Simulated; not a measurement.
**Structures of SrO3: which is lowest?**

Plane-wave DFT with scalar-relativistic PAW potentials, cutoff 420 eV, Γ-centred meshes chosen by cell and gap, Gaussian smearing with energies taken to zero width. Every cell was relaxed (cell and atoms) in a run of its own, within the symmetry of its start. Functional: PBE.

Relaxed structures (starts from databases or built by putting these elements on another compound's sites):
A. Fm-3m, 4 atoms in the computed cell, a = 5.992 Å; sites (symmetry × multiplicity) Sr m-3m × 4, O -43m × 8 + m-3m × 4; start: built
B. Pm-3n, 8 atoms in the computed cell, a = 4.715 Å; sites (symmetry × multiplicity) Sr m-3. × 2, O -4m.2 × 6; start: built

Problem. Rank them by energy. Could pressure change the order?

Solution.
```tsv
structure	group	E − E(lowest) (meV/atom)	V (Å³/atom)	gap on mesh (eV)
A	Fm-3m	0.0	13.45	0.00
B	Pm-3n	79	13.10	0.00
```

A is lowest, 79 meV/atom under B. The two lowest differ in volume by under 3 %, too little for a first-order estimate of what pressure does to that pair (other pairs aren't weighed here); with rigid cells even 3 % in favour of the higher one would need about 31 GPa. Other structures may lie lower than all of these, and vibrations aren't counted.

Magnetic cells started from one order each; another order can shift an energy by tens of meV per atom.

Timing: of two timed runs behind this (PBE cell relaxation; inputs of 4 to 8 atoms), the shorter took 51 s of wall time and the longer 1.7 min, on one thread of Arm Neoverse V2. Launch command: `dft run input.yaml --threads 1 --pin off --max-ram 2560MiB --backend cpu --events-out ev --progress --plain --runs-dir out`. The hosts were shared, so the times are rough. The program was a development build.
